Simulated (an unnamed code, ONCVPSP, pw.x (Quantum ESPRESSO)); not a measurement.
**From atom to crystal: ONCV potential for Al (Z = 13)**

```json
{"Element": "aluminium (Al)", "Generator": "ONCVPSP 4.0.1.1 (patched build)", "Type": "optimised norm-conserving Vanderbilt (ONCV)", "Functional": "LDA (Perdew-Wang 92)", "Relativity": "scalar-relativistic", "Frozen core": "[Ne]", "Valence charge": "3", "Reference configuration": "3s1.75 3p1.25", "Partial waves": "3s: rc 2.10 bohr, ncon 4, nbas 8, qcut 2.8 1/bohr, 1 projector; 3p: rc 2.15 bohr, ncon 4, nbas 7, qcut 4 1/bohr, 2 projectors, debl 2.6 Ha", "Local potential": "polynomial inside 1.35 bohr (lpopt 5, dvloc0 0 Ha)", "Core correction": "Teter function, fcfact 3.25, rcfact 1.7"}
```

Atomic tests: cutoffs needed: 9.1 Ha and 35 Ha (the cutoffs (Ha) at which the residual kinetic energy of the hardest occupied pseudo-wave falls to 1 and 0.1 mHa per electron); ghost test: no bound ghost flagged; GHOST(+) flagged for s at 19.9 eV; largest excitation error: -53 meV (all-electron minus pseudo) for 3s1 3p0, out of 4 test configurations.

Crystal test: bcc Al in pw.x 7.5, no spin, 14³ k-points, Fermi–Dirac smearing 0.01 Ry, cutoffs 85/340 Ry. The reference is all-electron LAPW (unnamed code) with the same functional, mesh and smearing; V0 and B0 come from Birch–Murnaghan fits to the pressures at five volumes. Errors are pseudo minus all-electron; Δ is the rms difference of the E(V) curves that follow from these fits, minima aligned, over ±6 % about the mean V0. Mesh and smearing are coarse, so the numbers serve the comparison and aren't converged zero-temperature values; the lattice is a test structure that the element need not adopt.

All-electron: a0 = 3.191 Å (V0 = 16.24 Å³/atom), B0 = 73.6 GPa.

Problem. How far does the potential miss the all-electron equation of state?

Solution. mean pressure error (GPa): +2.77; a0 (Å): 3.228; a0 error (%): +1.18; B0 error (%): -2.0; Δ (meV/atom): 9.3. This is a poor potential for the solid. The generator flags a localised state at positive energy (s at 20 eV).

```tsv
V (Å³/atom)	P all-electron (GPa)	P pseudo (GPa)
15.411	4.35	7.66
15.816	2.08	5.10
16.222	0.10	2.85
16.628	-1.63	0.87
17.033	-3.14	-0.86
```

Problem. At the middle volume, how do free energy and pressure move when the wave cutoff is lowered (ecutrho kept at four times it)?

Solution.

```csv
cutoff (Ry),shift of F (meV/atom),shift of P (GPa)
38,+15.4,-0.27
51,+10.7,-0.01
68,+4.4,-0.22
```

The run at the middle volume (104 k-points, 6 iterations) took about 6.9 s on one core of a shared host (Neoverse-V2, 32 threads, 247 GiB, load 12).
